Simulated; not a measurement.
A simulated pattern of a form of TiCr2. Kinematic powder pattern with Cu Kα radiation (1.5418 Å), neutral-atom form factors and the Lorentz–polarisation factor, no thermal motion; peaks from 8° to 90° over 1 % of the strongest.

| 2θ (°) | d (Å) | I (%) |
| --- | --- | --- |
| 22.45 | 3.961 | 12 |
| 37.07 | 2.425 | 24 |
| 43.77 | 2.068 | 100 |
| 45.82 | 1.980 | 44 |
| 53.42 | 1.715 | 6.2 |
| 58.66 | 1.574 | 2.0 |
| 66.81 | 1.400 | 7.3 |
| 71.45 | 1.320 | 26 |
| 78.94 | 1.213 | 23 |
| 83.34 | 1.160 | 1.3 |

The cell is a computed one, relaxed with DFT PBE, scalar-relativistic, plane waves, PAW, from a structure search; it needn't be the ground state.

**Question.** Which cell and structure give it?

**Answer.** Space group Fd-3m (No. 227), cubic, a = 6.860 Å. Ti has 12 Cr at 2.84 Å and 4 Ti at 2.97 Å; around Cr lie 6 Cr at 2.43 Å and 6 Ti at 2.84 Å.

```cif
data_structure
_symmetry_space_group_name_H-M 'Fd-3m:1'
_symmetry_Int_Tables_number 227
_cell_length_a 6.8602
_cell_length_b 6.8602
_cell_length_c 6.8602
_cell_angle_alpha 90.000
_cell_angle_beta 90.000
_cell_angle_gamma 90.000
_cell_volume 322.85
loop_
_atom_site_label
_atom_site_type_symbol
_atom_site_symmetry_multiplicity
_atom_site_Wyckoff_symbol
_atom_site_fract_x
_atom_site_fract_y
_atom_site_fract_z
_atom_site_occupancy
Ti1 Ti 8 b 0.25000 0.75000 0.25000 1
Cr1 Cr 16 c 0.87500 0.87500 0.12500 1
```

This is the computed cell; others can give like lines.

Cost: one of the runs behind this, the PBE cell relaxation (6 atoms in its input), needed 29 s of wall time on one thread of Arm Neoverse V2, with a peak memory of 0.42 GiB. Command: `dft run input.yaml --threads 1 --pin off --max-ram 2560MiB --backend cpu --events-out ev --progress --plain --runs-dir out`. The host was shared, and the program was a development build.
